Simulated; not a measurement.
RbScS$_{2}$: reading a single point

```xyz
4
Lattice="3.8545 0.0000 0.0000 -1.9272 3.3381 0.0000 0.0000 -2.2254 7.3230" Properties=species:S:1:pos:R:3 pbc="T T T"
Rb    0.0000    0.0000    0.0000
Sc    1.9272   -1.1127    3.6615
S     0.0000    0.0000    5.0777
S     1.9272    1.1127    2.2453
```

Method: r2SCAN, no spin polarisation; PAW, plane waves to 500 eV, 8×8×8 Γ-centred mesh, cold occupations (width 0.0172 eV), atoms fixed.

**Forces.** The largest is on S3 (and as large on other atoms): 0.59 eV/Å, components (0.00, 0.00, -0.59). It makes 58° with the line to a nearest neighbour, Sc2 at 2.64 Å.
**Band edges.** Within 0.7 eV of the edges, the states project mainly on S p (92 %) below the gap and on Sc d (82 %) above it.
**Charges.** Bader charges in e: Rb +0.78, Sc +1.90, S -1.34. In the mean Sc gives up most and S takes most.
**Electronic structure.** The gap is 2.08 eV, indirect (the least direct gap found is 2.85 eV).
**Contacts.** Sc–S at 2.64 Å: least valence density 0.29 e/Å³ and ELF 0.21 there. Rb–S at 3.16 Å: least valence density 0.12 e/Å³ and ELF 0.06 there, a closed-shell (ionic or weak) contact. These are pseudo-fields; inside the PAW spheres they differ from the all-electron ones.

Origin: a known structure type with other elements, at an estimated volume, so it need not be a known compound.

The run behind this (4 atoms in its input) took 27 s (wall time) on one thread (processor not recorded). The program was a development build.
